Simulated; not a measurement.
Computed with an electronic-structure code, DFT PBE, scalar-relativistic, plane waves, PAW. All cells share a 420 eV cutoff and Γ-centred k meshes spaced at most about 0.3 Å⁻¹ (about 0.25 or finer for metals, 2π included). No spin polarisation.

These are static total energies at zero pressure.

Task: Which of these relaxed structures of NaCa4Lu3 is the lowest in energy?
A. Space group P4/mmm (No. 123), tetragonal, a = 3.607 Å, c = 22.002 Å. Na is surrounded by 4 Na at 3.61 Å and 8 Ca at 3.90 Å; around Ca on its first site lie 4 Ca at 3.61 Å, 4 Lu at 3.67 Å and 4 Na at 3.90 Å; Ca on its second site is surrounded by 4 Ca at 3.61 Å and 8 Lu at 3.71–3.72 Å; Lu on a site of symmetry 4mm is surrounded by 4 Lu at 3.61 Å and 8 Ca at 3.67–3.72 Å; 1 more site not described.
B. Space group I4/mmm (No. 139), tetragonal, a = 5.998 Å, c = 15.656 Å. Na has 8 Ca at 3.59 Å and 6 Lu at 4.03–4.24 Å; Ca is surrounded by 6 Lu at 3.51–3.64 Å, 2 Na at 3.59 Å, 2 Ca at 3.88–3.95 Å and 4 Ca at 4.24 Å; Lu on a site of symmetry 4mm has 8 Ca at 3.51–3.64 Å, 1 Lu at 3.80 Å, 1 Na at 4.03 Å and 4 Lu at 4.25 Å; Lu on a site of symmetry 4/mmm is surrounded by 8 Ca at 3.59 Å, 2 Lu at 3.80 Å and 4 Na at 4.24 Å.

Result: A. The other, B, lies 61 meV/atom higher. Counting all near atoms (those within 1.25 times the shortest distance at each site; a plus sign parts nearer from farther groups; a slash parts the counts of unlike sites): A has Na 12, Ca 12, Lu 12; B has Na 8+6, Ca 14, Lu 10+4/14. Both come from invented guesses. Even the lowest of the cells shown lies +0.17 eV/atom against the elements.

Cells relaxed within their symmetry can be saddle points. Some structure types and database cells were kept out of the candidates from the start, so a known form may be missing.
